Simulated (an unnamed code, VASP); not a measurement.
## One calculation of Co, two programs

File INCAR:

```
PREC     = Accurate       # precision mode
ENCUT    = 600            # plane-wave cutoff, eV
EDIFF    = 1E-6           # SCF threshold, eV
ISMEAR   = -1             # smearing method
SIGMA    = 0.1            # smearing width, eV
LREAL    = F              # projectors in reciprocal space
LASPH    = T              # aspherical terms in the spheres
NELM     = 80             # most SCF steps
ALGO     = Normal         # electronic algorithm
ISIF     = 3              # what is computed and relaxed
LWAVE    = F              # write WAVECAR
LCHARG   = F              # write CHGCAR
GGA      = RE             # functional
IBRION   = 2              # ionic algorithm
NSW      = 80             # ionic steps
EDIFFG   = -0.01          # ionic threshold
```

The input KPOINTS:

```
Automatic mesh
0
Gamma
  14 14 14
```

File POSCAR:

```
Co
1.0
    2.2868488050      0.0000000000      0.0000000000
    0.0000000000      2.2868488050      0.0000000000
    0.0000000000      0.0000000000      2.2868488050
Co
1
Direct
    0.0000000000      0.0000000000      0.0000000000
```

Input for the unnamed code:

```yaml
crystal:
  lattice:
    - [2.286848805, 0.0, 0.0]
    - [0.0, 2.286848805, 0.0]
    - [0.0, 0.0, 2.286848805]
  atoms:
    - { symbol: Co, position: [0.0, 0.0, 0.0] }
hamiltonian:
  xc: revpbe
  pseudopotentials:
    kind: paw
    paw:
      Co: "pseudopotentials/Co.paw"
basis:
  ecutwfc: 420
  fft_grid_basis: typed
kpoints:
  mp_grid: { grid: [14, 14, 14], shift: [0, 0, 0] }
magnetization:
  spin_polarized: false
scf:
  occupations: { method: fermi_dirac, width: 0.1 }
relax:
  max_steps: 60
  f_tol: 0.01
  cell: {}
output:
  write_density: true
  write_potential: true
  elf: true
  volumetric_format: npy
```

The cell was built by a generator and needn't be a form met in nature.

Alike in both runs: task relaxation of cell and atoms; functional revPBE; k mesh 14 × 14 × 14; occupations fermi-dirac, width 0.1 eV; no spin polarisation.

|  | VASP | unnamed code |
| --- | --- | --- |
| version | VASP 6.6.1 | unnamed code |
| potentials or method | VASP PAW PBE potentials, release 64 (Co) | plane waves (420 eV) with PAW, scalar-relativistic |
| plane-wave cutoff (eV) | 600 | 420 |
| valence electrons in the cell | 9 | 17 |

|  | VASP | unnamed code | unnamed code less VASP |
| --- | --- | --- | --- |
| relaxed volume (Å³/atom) | 12.11 | 12.16 | +0.053 |
| relaxed cell length with the largest relative difference (Å) | 2.297 | 2.300 | +0.0034 |
| energy change over the relaxation (meV/atom) | -1 | -2 | -0.9 |

The two sets of potentials don't hold the same shells in valence.

Caveats: the PAW data sets were made with another functional, which shifts forces and pressure a little (VASP); the run has no spin polarisation. Spin polarisation is off, so any magnetic state and its effect on volume and gap are missing.

Cost of the runs:

|  | unnamed code | VASP |
| --- | --- | --- |
| wall time | 6.4 s | not given |
| run on | 2 threads | 1 core |
| processor | Arm Neoverse N1 | Intel Xeon 6975P-C (Granite Rapids) |
| launch command | not recorded | `mpirun -np 1 vasp_std > vasp.out` |

Each run was timed once on a host shared with other jobs, which can slow it. The unnamed code's time covers its whole relaxation, of 6 steps. The unnamed code was a development build.
